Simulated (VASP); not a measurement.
GeSe2, 3 atoms in the cell. The structure is trigonal, space group P-3m1 (No. 164). The conventional cell has a = 3.743 Å, b = 3.743 Å, c = 6.146 Å, α = 90.00°, β = 90.00°, γ = 120.00°. Ge (site symmetry -3m) has 6 Se at 2.61 Å as nearest neighbours. Se (site symmetry 3m) has 3 Ge at 2.61 Å as nearest neighbours. The cell was built by a generator and needn't be a form met in nature. The cell isn't the ideal one: biaxial_xy strain +4.0%.

* Program: VASP 6.6.1
* Task: single point
* Functional: r2SCAN
* Potentials or basis: VASP PAW PBE potentials, release 64 (Ge_d, Se)
* Cutoff: 520 eV
* k mesh: 12 × 12 × 4
* Occupations: fermi-dirac, width 0.02 eV
* Spin: no spin polarisation
* Dipole correction: no
* Further INCAR settings: ALGO = Normal; EDIFF = 1e-07; NBANDS = 20

Potentials or basis: VASP PAW PBE potentials, release 64 (Ge_d, Se).

Command:

```bash
$ cat potpaw_PBE.64/Ge_d/POTCAR potpaw_PBE.64/Se/POTCAR > POTCAR
$ cp INCAR.step1 INCAR
$ mpirun -np 1 vasp_std > vasp.out
$ cp INCAR.step2 INCAR
$ mpirun -np 1 vasp_std > vasp.out
```

Hardware: 1 thread of Intel(R) Xeon(R) Platinum 8488C (Sapphire Rapids), with other jobs on the host.

How long does it take, and how much memory?

Run time: 5 min on 1 thread of Intel(R) Xeon(R) Platinum 8488C (Sapphire Rapids), with other jobs on the host, peak memory 0.26 GiB. Counts: scf iterations 18, k points 69.
